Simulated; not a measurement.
input.yaml

```yaml
crystal:
  lattice:
    - [3.0593483734, 0.0, 0.0]
    - [-1.5296741867, 2.6494734104, 0.0]
    - [0.0, 0.0, 9.9685804015]
  atoms:
    - { symbol: Li, position: [1.0, 1.0, 0.0] }
    - { symbol: Li, position: [0.0, 0.0, 0.5] }
    - { symbol: Li, position: [0.3333333333, 0.6666666667, 0.25] }
    - { symbol: Li, position: [0.6666666667, 0.3333333333, 0.75] }
hamiltonian:
  xc: pbe
  pseudopotentials:
    kind: paw
    paw:
      Li: "pseudopotentials/Li.paw"
basis:
  ecutwfc: 420
  fft_grid_basis: typed
kpoints:
  mp_grid: { grid: [16, 16, 5], shift: [0, 0, 0] }
magnetization:
  spin_polarized: false
scf:
  occupations: { method: fermi_dirac, width: 0.1 }
output:
  stress: true
```

and its output:

```
Engine: dft, x86_64-unknown-linux-gnu
Pseudopotentials: kind: paw
Pseudopotential: Li, paw, valence charge 3, recommended cutoff 420 eV (normal) 
Functional definition: PBE
  parameter kappa = 0.804
  parameter beta = 0.06672455060314922
  exchange = pbe_x(kappa = kappa, mu = beta*pi^2/3)
  correlation = pbe_c(beta = beta)
Crystal: 4 atoms, lattice volume = 80.802 Å³
Basis set: ecut = 420 eV, 1569 PW (Γ)
Bands: 10, of which v1, the nominal top of the filled ones, is band 6 counted from 1 (5 counted from 0)
Symmetry: 24 space group operations
Space group: P63/mmc (ITA 194), of the structure as read, at distance tolerance 4.3e-5 Å
k-points: 90 of 1280
Non-local potential: Li, projectors of the file, l = 0: 3, l = 1: 2, l = 2: 1
PAW form: soft (Blöchl's): semilocal exchange-correlation on the pseudo side does not see the compensation charge
PAW one-centre angular grid: Li, 110 points (default); XC on 64 Gauss nodes
Initial density: superposition of atomic densities (neutral atoms: chi_scale 0, normalization atom), corrected by the library's trained network
Initial wavefunctions: pseudopotential atomic-orbital guess
Functional: x = pbe(κ = 0.804, μ = 0.2195149727645171), c = pbe(β = 0.06672455060314922)
SCF iter   1: F=—  HF=-818.786764 eV  |F-HF|=—  |Δ(HF+E_count)|=         —  Δρ=1.68e-4  dr2=5.15e-5  ethr=1.77e-3  ⟨swp⟩=4.2  Hψ=5048  notcnv=0
SCF iter   2: F=—  HF=-818.786504 eV  |F-HF|=—  |Δ(HF+E_count)|=   2.60e-4  Δρ=1.09e-4  dr2=2.33e-5  ethr=4.29e-7  ⟨swp⟩=2.4  Hψ=1980  notcnv=0
SCF iter   3: F=—  HF=-818.786502 eV  |F-HF|=—  |Δ(HF+E_count)|=   1.57e-6  Δρ=2.34e-5  dr2=9.89e-7  ethr=1.94e-7  ⟨swp⟩=1.8  Hψ=1027  notcnv=0
iter 4 did not close the SCF: its close was put off for the readings that it lacked (scf_convergence_deferred on its scf_iter line)
SCF iter   4: F=-818.786502 eV  HF=-818.786502 eV  |F-HF|=3.22e-8  |Δ(HF+E_count)|=   4.59e-7  Δρ=6.63e-6  dr2=3.55e-8  ethr=8.25e-9  ⟨swp⟩=2.0  Hψ=1052  notcnv=0
iter 5 did not close the SCF: its close was put off for the readings that it lacked (scf_convergence_deferred on its scf_iter line)
SCF iter   5: F=-818.786502 eV  HF=-818.786502 eV  |F-HF|=2.81e-9  |Δ(HF+E_count)|=   2.31e-8  Δρ=1.58e-6  dr2=3.12e-9  ethr=2.96e-10  ⟨swp⟩=2.9  Hψ=1481  notcnv=0
SCF iter   6: F=-818.786502 eV  HF=-818.786502 eV  |F-HF|=1.05e-11  |Δ(HF+E_count)|=   1.73e-9  Δρ=1.46e-7  dr2=1.03e-11  ethr=2.60e-11  ⟨swp⟩=1.0  Hψ=2738  notcnv=0
SCF 1 converged in 6 iterations: F = -818.786502 eV  dr2 = 1.03e-11
SCF converged after 6 iterations
Free energy (F): -818.786502 eV
Harris-Foulkes:  -818.786502 eV  (|F-HF|=1.05e-11)
Internal energy: -818.725461 eV  (E = F + TS)
E sigma→0 (E₀):  -818.755981 eV
Entropy (-TS):   -0.061041 eV (-15.260 meV/atom)
Fermi energy:    1.021909 eV
--- Per-component energies (eV) ---
  E_band       = -365.067075
  E_kinetic    = 84.886279
  E_local      = -528.279636  (includes V_loc(G=0)·N_el)
  E_nonlocal   = -132.974135
  E_hartree    = 156.858081
  E_xc         = -40.293886
  E_vxc        = -51.869565  (∫ρ·V_xc dr)
  E_paw        = -84.047868  (= ΣΔE_a)
  E_vpaw       = -50.546254  (= ΣTr[D̂ρ^β])
  E_aug_tail   = 0.000026  (compensation charges beyond the density's cutoff)
  E_ewald      = -274.874323
  E_smearing   = -0.061041  (= −TS)
  E_closure    = 0.000000  (closes the sum)
  Σ components = -818.786502   (vs F -818.786502, Δ=0.00e0)
--- Stress (GPa, compression-positive) ---
       -0.007813       0.000000       0.000000
        0.000000      -0.007813       0.000000
        0.000000       0.000000       0.092420
  P = ⅓ Tr σ = 0.0256 GPa (0.256 kbar)
```

Timing: the PBE equation of state behind this (4 atoms in its input) took 4.5 s (wall time) on one thread (processor not recorded). The program was a development build.
